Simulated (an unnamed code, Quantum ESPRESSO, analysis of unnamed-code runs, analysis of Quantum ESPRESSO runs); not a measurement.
# Reproducing a measured charge-transition level: N on an O site in ZnO (Quantum ESPRESSO), part 2 of 4

Subject: N on an O site in ZnO. Wanted: its charge-transition level, in one set-up (PBE, PseudoDojo 0.4.1 SR PBE standard, 32-site cell, PBE lattice, k: the single point 1/4 1/4 1/4 then 2x2x2 shifted, started with the impurity moved along one bond, start relaxed with the unnamed code). The model is a cell of 32 host atoms with 1 O taken out and 1 N put in. The level is the Fermi energy at which two charge states have equal formation energy, after a correction for the images of the charge. Other potentials or another program check that the number doesn't hang on one set of files.

Quantum ESPRESSO 7.5; PBE, PseudoDojo 0.4.1 SR PBE standard, 32-site cell, PBE lattice, k: the single point 1/4 1/4 1/4 then 2x2x2 shifted, started with the impurity moved along one bond, start relaxed with the unnamed code.

So far: The starting structure; Relaxation, charge 0.

## 3. Single point, charge 0

The relaxed structure is kept, and the final numbers are taken at the final level and k-points.

This step: Quantum ESPRESSO plane-wave DFT, PBE, PseudoDojo 0.4.1 SR PBE standard potentials; single point of a defect supercell.

Input file pw.in:

```
&CONTROL
  calculation = 'scf'
  prefix = 'pwscf'
  outdir = './tmp'
  pseudo_dir = './pseudo'
  tprnfor = .true.
  disk_io = 'low'
/
&SYSTEM
  ibrav = 0
  nat = 32
  ntyp = 3
  ecutwfc = 84
  nbnd = 212
  occupations = 'smearing'
  smearing = 'fd'
  degauss = 0.00073499
  nspin = 2
  starting_magnetization(1) = 0.025
  starting_magnetization(2) = 0.0833
  starting_magnetization(3) = 0.1
  tot_magnetization = 1
  nosym = .true.
/
&ELECTRONS
  conv_thr = 3d-08
  electron_maxstep = 100
  mixing_beta = 0.3
/
ATOMIC_SPECIES
Zn    65.3800 Zn.upf
O     15.9990 O.upf
N     14.0070 N.upf
CELL_PARAMETERS angstrom
   6.5639387350    0.0000000000    0.0000000000
  -3.2819693675    5.6845377474    0.0000000000
   0.0000000000    0.0000000000   10.5563303686
ATOMIC_POSITIONS crystal
Zn     0.1605810965    0.3351711628    0.2511760411
Zn     0.3381466608    0.1596619272    0.4961216307
[... 1 atom line left out ...]
O      0.1658820530    0.3270582424    0.4417365663
[... 2 atom lines left out ...]
O      0.3342263291    0.1659695287    0.6887032724
[... 4 atom lines left out ...]
O      0.1688713877    0.8290430861    0.4392460344
[... 4 atom lines left out ...]
Zn     0.6568182571    0.3414726995    0.2523108946
Zn     0.8310383381    0.1665782450    0.5042641949
O      0.8262451644    0.1732793096    0.1924104549
N      0.6688417245    0.3293099293    0.4404909657
Zn     0.6670501480    0.3329095909    0.7488894430
[... 4 atom lines left out ...]
Zn     0.8380391999    0.6596546761    0.4963718294
[... 1 atom line left out ...]
O      0.6709469842    0.8320926381    0.4416552407
[... 2 atom lines left out ...]
O      0.8341542656    0.6656789639    0.6889743863
O      0.6658219168    0.8331740685    0.9410153536
K_POINTS automatic
2 2 2 1 1 1
```

Input file pp_potential.in:

```
&INPUTPP
  prefix = 'pwscf'
  outdir = './tmp'
  filplot = 'potential.dat'
  plot_num = 11
/
&PLOT
  nfile = 1
  filepp(1) = 'potential.dat'
  iflag = 3
  output_format = 6
  fileout = 'potential.cube'
/
```

The run is started by

```
> OMP_NUM_THREADS=1 mpirun -n 4 pw.x -nk 2 -in pw.in > pw.out
> OMP_NUM_THREADS=1 mpirun -n 4 pp.x -in pp_potential.in > pp_potential.out
```

The log of the run:

```text
[banner, memory and clock lines left out]
          URL

     bravais-lattice index     =            0
     lattice parameter (alat)  =      12.4040  a.u.
     unit-cell volume          =    2658.0873 (a.u.)^3
     number of atoms/cell      =           32
     number of atomic types    =            3
     number of electrons       =       415.00 (up: 208.00, down: 207.00)
     number of Kohn-Sham states=          212
     kinetic-energy cutoff     =      84.0000  Ry
     charge density cutoff     =     336.0000  Ry
     scf convergence threshold =      3.0E-08
     mixing beta               =       0.3000
     number of iterations used =            8  plain     mixing
     Exchange-correlation= PBE
                           (   1   4   3   4   0   0   0)

     celldm(1)=  12.404047  celldm(2)=   0.000000  celldm(3)=   0.000000
     celldm(4)=   0.000000  celldm(5)=   0.000000  celldm(6)=   0.000000

     crystal axes: (cart. coord. in units of alat)
               a(1) = (   1.000000   0.000000   0.000000 )
               a(2) = (  -0.500000   0.866025   0.000000 )
               a(3) = (   0.000000   0.000000   1.608231 )

     reciprocal axes: (cart. coord. in units 2 pi/alat)
               b(1) = (  1.000000  0.577350 -0.000000 )
               b(2) = (  0.000000  1.154701  0.000000 )
               b(3) = (  0.000000 -0.000000  0.621801 )

     PseudoPot. # 1 for Zn read from file:
     Zn.upf
     Pseudo is Norm-conserving + core correction, Zval = 20.0
     Generated using ONCVPSP code by D. R. Hamann
     Using radial grid of 1326 points,  6 beta functions with:
                l(1) =   0
                l(2) =   0
                l(3) =   1
                l(4) =   1
                l(5) =   2
                l(6) =   2

     PseudoPot. # 2 for O  read from file:
     O.upf
     Pseudo is Norm-conserving + core correction, Zval =  6.0
     Generated using ONCVPSP code by D. R. Hamann
     Using radial grid of  936 points,  5 beta functions with:
                l(1) =   0
                l(2) =   0
                l(3) =   1
                l(4) =   1
                l(5) =   2

     PseudoPot. # 3 for N  read from file:
     N.upf
     Pseudo is Norm-conserving + core correction, Zval =  5.0
     Generated using ONCVPSP code by D. R. Hamann
     Using radial grid of 1058 points,  4 beta functions with:
                l(1) =   0
                l(2) =   0
                l(3) =   1
                l(4) =   1

     atomic species   valence    mass     pseudopotential
     Zn               20.00    65.38000     Zn( 1.00)
     O                 6.00    15.99900     O ( 1.00)
     N                 5.00    14.00700     N ( 1.00)

     Starting magnetic structure
     atomic species   magnetization
     Zn              0.025
     O               0.083
     N               0.100

     No symmetry found

   Cartesian axes

     site n.     atom                  positions (alat units)
         1        Zn     tau(   1) = (  -0.0070045   0.2902667   0.4039491  )
         2        Zn     tau(   2) = (   0.2583157   0.1382713   0.7978782  )
         3        O      tau(   3) = (   0.2420186   0.1458186   0.3025207  )
         4        O      tau(   4) = (   0.0023529   0.2832407   0.7104145  )
         5        Zn     tau(   5) = (   0.0013989   0.2889810   1.2060785  )
         6        Zn     tau(   6) = (   0.2505739   0.1422400   1.6058739  )
         7        O      tau(   7) = (   0.2512416   0.1437338   1.1075940  )
         8        O      tau(   8) = (  -0.0010126   0.2873784   1.5134223  )
         9        Zn     tau(   9) = (  -0.2553371   0.7237206   0.4001288  )
        10        Zn     tau(  10) = (   0.0052859   0.5732586   0.8015620  )
        11        O      tau(  11) = (  -0.0037232   0.5788243   0.3074122  )
        12        O      tau(  12) = (  -0.2456502   0.7179724   0.7064091  )
        13        Zn     tau(  13) = (  -0.2495753   0.7212374   1.2029369  )
        14        Zn     tau(  14) = (   0.0011176   0.5756078   1.6089525  )
        15        O      tau(  15) = (   0.0013536   0.5759801   1.1097918  )
        16        O      tau(  16) = (  -0.2491374   0.7203467   1.5100437  )
        17        Zn     tau(  17) = (   0.4860819   0.2957240   0.4057742  )
        18        Zn     tau(  18) = (   0.7477492   0.1442610   0.8109734  )
        19        O      tau(  19) = (   0.7396055   0.1500643   0.3094405  )
        20        N      tau(  20) = (   0.5041868   0.2851908   0.7084113  )
        21        Zn     tau(  21) = (   0.5005954   0.2883082   1.2043873  )
        22        Zn     tau(  22) = (   0.7490603   0.1437091   1.6084641  )
        23        O      tau(  23) = (   0.7536503   0.1419138   1.1163543  )
        24        O      tau(  24) = (   0.4993015   0.2881123   1.5111478  )
        25        Zn     tau(  25) = (   0.2445174   0.7260999   0.4037854  )
        26        Zn     tau(  26) = (   0.5082119   0.5712777   0.7982806  )
        27        O      tau(  27) = (   0.4939362   0.5821465   0.3023915  )
        28        O      tau(  28) = (   0.2549007   0.7206134   0.7102837  )
        29        Zn     tau(  29) = (   0.2500851   0.7195930   1.2059975  )
[...]
Magnetic moment per site  (integrated on atomic sphere of radius R)
     atom   1 (R=0.124)  charge= 17.3949  magn=  0.0025
     atom   2 (R=0.124)  charge= 17.3832  magn=  0.0491
     atom   3 (R=0.124)  charge=  5.4129  magn=  0.0167
     atom   4 (R=0.124)  charge=  5.4034  magn=  0.0365
     atom   5 (R=0.124)  charge= 17.3973  magn=  0.0029
     atom   6 (R=0.124)  charge= 17.3980  magn=  0.0018
     atom   7 (R=0.124)  charge=  5.4053  magn=  0.0328
     atom   8 (R=0.124)  charge=  5.4133  magn=  0.0068
     atom   9 (R=0.124)  charge= 17.3955  magn=  0.0030
     atom  10 (R=0.124)  charge= 17.3935  magn=  0.0048
[...]
atom  28 (R=0.124)  charge=  5.4039  magn=  0.0358
     atom  29 (R=0.124)  charge= 17.3971  magn=  0.0028
     atom  30 (R=0.124)  charge= 17.3977  magn=  0.0018
     atom  31 (R=0.124)  charge=  5.4066  magn=  0.0317
     atom  32 (R=0.124)  charge=  5.4141  magn=  0.0066

     End of self-consistent calculation

 ------ SPIN UP ------------

          k = 0.2500 0.4330 0.1555 ( 34605 PWs)   bands (ev):

  -114.6275-114.6243-114.4443-114.4073-114.4067-114.3600-114.3378-114.3352
  -114.3301-114.3260-114.3224-114.3222-114.3202-114.3164-114.3104-114.3064
   -68.8646 -68.8602 -68.8029 -68.8010 -68.7612 -68.7580 -68.6601 -68.6159
   -68.6023 -68.5976 -68.5935 -68.5887 -68.5878 -68.5874 -68.5824 -68.5451
   -68.5432 -68.5413 -68.5296 -68.5272 -68.5265 -68.5186 -68.5151 -68.5129
   -68.5128 -68.5124 -68.5120 -68.5116 -68.5095 -68.5083 -68.5069 -68.5063
   -68.5061 -68.5049 -68.5041 -68.5031 -68.5017 -68.5013 -68.5011 -68.5010
   -68.5003 -68.4986 -68.4970 -68.4926 -68.4923 -68.4892 -68.4884 -68.4853
    -8.4864  -8.3138  -8.1661  -8.1530  -8.1152  -8.0505  -7.9940  -7.9654
    -7.9003  -7.8824  -7.8572  -7.8506  -7.8268  -7.8084  -7.7870  -4.0005
     3.1771   3.2443   3.2629   3.2991   3.3129   3.3316   3.3503   3.3606
     3.3633   3.4745   3.5098   3.5246   3.5541   3.5669   3.5933   3.6301
[...]
12.2105  13.0949  13.5369  13.5967

          k = 0.2500 0.4330-0.1555 ( 34605 PWs)   bands (ev):

  -114.6275-114.6243-114.4443-114.4073-114.4067-114.3600-114.3378-114.3352
  -114.3301-114.3260-114.3224-114.3222-114.3202-114.3164-114.3104-114.3064
[...]
12.2103  13.0951  13.5369  13.5969

          k = 0.2500-0.1443 0.1555 ( 34546 PWs)   bands (ev):

  -114.6275-114.6243-114.4443-114.4073-114.4067-114.3600-114.3378-114.3352
  -114.3301-114.3260-114.3224-114.3222-114.3202-114.3164-114.3104-114.3064
[...]
11.2300  12.3753  13.7662  13.9033

          k = 0.2500-0.1443-0.1555 ( 34546 PWs)   bands (ev):

  -114.6275-114.6243-114.4443-114.4073-114.4067-114.3600-114.3378-114.3352
  -114.3301-114.3260-114.3224-114.3222-114.3202-114.3164-114.3104-114.3064
[...]
11.2216  12.3900  13.7542  13.8886

 ------ SPIN DOWN ----------

          k = 0.2500 0.4330 0.1555 ( 34605 PWs)   bands (ev):

  -114.5812-114.5784-114.4115-114.4036-114.4024-114.3557-114.3340-114.3277
  -114.3235-114.3198-114.3194-114.3192-114.3136-114.3087-114.3055-114.3046
[...]
12.2544  13.1413  13.5618  13.6256

          k = 0.2500 0.4330-0.1555 ( 34605 PWs)   bands (ev):

  -114.5812-114.5784-114.4115-114.4036-114.4024-114.3557-114.3340-114.3277
  -114.3235-114.3198-114.3194-114.3192-114.3136-114.3087-114.3055-114.3046
[...]
12.2546  13.1411  13.5617  13.6258

          k = 0.2500-0.1443 0.1555 ( 34546 PWs)   bands (ev):

  -114.5812-114.5784-114.4115-114.4036-114.4024-114.3557-114.3340-114.3277
  -114.3235-114.3198-114.3194-114.3192-114.3136-114.3087-114.3055-114.3046
[...]
11.2565  12.4246  13.7865  13.9261

          k = 0.2500-0.1443-0.1555 ( 34546 PWs)   bands (ev):

  -114.5812-114.5784-114.4115-114.4036-114.4024-114.3557-114.3340-114.3277
  -114.3235-114.3198-114.3194-114.3192-114.3136-114.3087-114.3055-114.3046
[...]
5.7344   5.8472   5.8632   5.9376   6.0364   6.3448   6.5032   6.5622
     6.7101   6.8951   6.9265   7.0457   7.0886   7.3126   7.3867   7.4363
     7.5106   7.5628   7.6365   7.7023   7.7232   7.9016   7.9110   7.9857
     8.0499   8.0548   8.0946   8.1046   8.1443   8.1782   8.2089   8.2645
     8.4270   8.4525   8.5611   8.6064   8.8701   9.1126   9.2273   9.4643
    11.2709  12.4189  13.7887  13.9033

     the spin up/dw Fermi energies are    10.0026    9.3180 ev

!    total energy              =   -7206.85601381 Ry
     estimated scf accuracy    <       0.00000003 Ry
     smearing contrib. (-TS)   =      -0.00033603 Ry
     internal energy E=F+TS    =   -7206.85567778 Ry

     The total energy is F=E-TS. E is the sum of the following terms:
     one-electron contribution =   -4988.23075953 Ry
     hartree contribution      =    2637.35041537 Ry
     xc contribution           =    -851.44734313 Ry
     ewald contribution        =   -4004.52799049 Ry

     total magnetization       =     1.00 Bohr mag/cell
     absolute magnetization    =     1.11 Bohr mag/cell

     convergence has been achieved in  14 iterations

     Forces acting on atoms (cartesian axes, Ry/au):

     atom    1 type  1   force =    -0.00139784   -0.00283211    0.00125944
     atom    2 type  1   force =    -0.00412142    0.01497700    0.00708433
     atom    3 type  2   force =    -0.00040746   -0.00202010   -0.00030749
     atom    4 type  2   force =     0.00297010    0.00009762   -0.00027282
     atom    5 type  1   force =     0.00274420   -0.00259293    0.00208120
     atom    6 type  1   force =    -0.00258392    0.00179083    0.00094088
     atom    7 type  2   force =    -0.00207228   -0.00217530   -0.00069498
     atom    8 type  2   force =     0.00159672    0.00077502   -0.00252578
     atom    9 type  1   force =     0.00173924   -0.00093757   -0.00516139
     atom   10 type  1   force =     0.00528028   -0.00331267    0.00338532
[...]
atom   28 type  2   force =     0.00160526   -0.00248773   -0.00015300
     atom   29 type  1   force =     0.00309319   -0.00085113    0.00200882
     atom   30 type  1   force =    -0.00242625    0.00115778    0.00143938
     atom   31 type  2   force =    -0.00036759    0.00241430   -0.00125843
     atom   32 type  2   force =     0.00101887   -0.00139189   -0.00268289

     Total force =     0.035927     Total SCF correction =     0.000446
```

This step gave:

* total moment: 1.0000 μB
* integral of the absolute spin density: 1.110 μB

(Continued in part 3 of 4.)

[Logs are printed without paths, hosts, clocks, repeated set-up lines and the standing remarks that a program may print on its own settings, such as how far it seeks lower states.]

[Hosts, paths, dates, database ids (printed as entryN), source tags and the programs' standing remarks are cut or masked in the printed files.]

[For some hosts the program warned that the k-mesh of the response run may be too coarse for force constants and the static dielectric constant; such warnings are not shown here.]
